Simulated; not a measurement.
All numbers below come from DFT PBE, scalar-relativistic, plane waves, PAW, and for the lanthanide a 4f-in-core norm-conserving potential. All cells share a 690 eV cutoff and Γ-centred k meshes spaced at most about 0.3 Å⁻¹ (about 0.25 or finer for metals, 2π included). No spin polarisation in the final relaxations.

These are static total energies at zero pressure. All come from trial cells, and lower structures may exist.

Task: Order these relaxed structures of SmO by energy, lowest first, with the energy over the lowest of them.
A.

```xyz
2
Lattice="0.0000 2.4754 2.4754 2.4754 0.0000 2.4754 2.4754 2.4754 0.0000" Properties=species:S:1:pos:R:3 pbc="T T T"
Sm    2.4754    2.4754    2.4754
O     0.0000    0.0000    0.0000
```

B.

```xyz
2
Lattice="3.0405 0.0000 0.0000 0.0000 3.0405 0.0000 0.0000 0.0000 3.0405" Properties=species:S:1:pos:R:3 pbc="T T T"
Sm    0.0000    0.0000    0.0000
O     1.5202    1.5202    1.5202
```

C.

```xyz
2
Lattice="3.3643 0.0000 0.0000 -1.6821 2.9136 0.0000 0.0000 0.0000 3.1775" Properties=species:S:1:pos:R:3 pbc="T T T"
Sm    0.0000    0.0000    0.0000
O     1.6821    0.9712    1.5888
```

Result: A (0 meV/atom), C (262 meV/atom), B (565 meV/atom). Forms: A rock salt type, Fm-3m; C tungsten carbide type, P-6m2; B caesium chloride type, Pm-3m. Counting O atoms around Sm (those within 1.25 times the shortest such distance or 1.15 times the sum of covalent radii, 1.27 where that leaves under three): A has Sm 6; C has Sm 6; B has Sm 8.

In Fm-3m, P-6m2, Pm-3m an odd number of valence electrons (the lanthanide is held trivalent, its 4f shell in the core) allows no gap without spin; another valence of the lanthanide, a larger cell or a magnetic state could open one. A magnetic state wasn't ruled out in cells without spin, among them P-6m2, Pm-3m. Cells relaxed within their symmetry can be saddle points. The part of the Crystallography Open Database at hand lists SmO in space group No. 225; sharing a group (Fm-3m) doesn't make a cell the listed structure. Some structure types and database cells were kept out of the candidates from the start, so a known form may be missing.

The lanthanide is trivalent by construction, without f bands, f moments or other valences.

Time and hardware: 3 of the runs behind this (PBE cell relaxation; inputs of 2 atoms) needed 81 s to 5.3 min of wall time each, on one thread of AMD EPYC (Zen 3). Launch command: `dft run input.yaml --threads 1 --pin off --max-ram 2560MiB --backend cpu --events-out ev --progress --plain --runs-dir out`. The hosts were shared, so the times are rough. The program was a development build.
